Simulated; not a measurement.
Quadrupolar parameters in BaTiO3 under strain

The cell is a diffraction structure from the COD, relaxed with PBE at fixed cell and then changed (z compressed by 3 %, ions relaxed).

```yaml
crystal:
  lattice:
    - [4.00600, 0.00000, 0.00000]
    - [0.00000, 4.00600, 0.00000]
    - [0.00000, 0.00000, 3.88582]
  atoms:
    - { symbol: Ba, position: [0.50000, 0.50000, 0.50000] }
    - { symbol: Ti, position: [0.00000, 0.00000, 0.00000] }
    - { symbol: O, position: [0.50000, 0.00000, 0.00000] }
    - { symbol: O, position: [0.00000, 0.50000, 0.00000] }
    - { symbol: O, position: [0.00000, 0.00000, 0.50000] }
```

Atom numbers follow the list; atoms alike are taken as one site, whose name carries the number of the first.

The numbers come from a DFT calculation (PBE, plane waves and PAW, scalar-relativistic, 420 eV cutoff, Γ-centred 8×8×8 k-points, Fermi–Dirac smearing 0.02 eV).

C_Q = eQV_zz/h, which is 24.18 MHz for Q = 1 b and V_zz = 10²¹ V/m²; η = (V_xx − V_yy)/V_zz. Directions are in the Cartesian axes of the cell vectors above, for the atom listed; none is given where the gradient is under 0.02 or η is above 0.95.

```tsv
site	first atom	first shell	V_zz (10²¹ V/m²)	η	direction of V_zz (x, y, z)
Ba	1	12 O at 2.79–2.83 Å	-0.24	0.00	0.00 0.00 1.00
Ti	2	6 O at 1.94–2.00 Å	-2.95	0.00	0.00 0.00 1.00
O3	3	2 Ti at 2.00 Å, angle 180°; also 4 Ba at 2.79 Å	2.78	0.35	1.00 0.00 0.00
O5	5	2 Ti at 1.94 Å, angle 180°; also 4 Ba at 2.83 Å	1.39	0.00	0.00 0.00 1.00
```

An axis of threefold or higher order runs through Ba, Ti and O5, so V_zz lies along it and η is zero. At O3 V_zz points along the line of its two bonds (within 1°).

Without spin–orbit coupling (the program notes it for Ba) the gradients can shift by some per cent, and by up to a factor of two, as the program warns. At this changed cell the PBE pressure is 7 GPa.

The relaxation (1 step) took 12 s of wall time (12 s of CPU time) and 0.48 GiB at its peak, on 1 thread of Arm Neoverse V1 (aarch64; 8 cores open to the job, memory cap 3.0 GiB, no GPU), a shared host with a load of 0.7 a core.
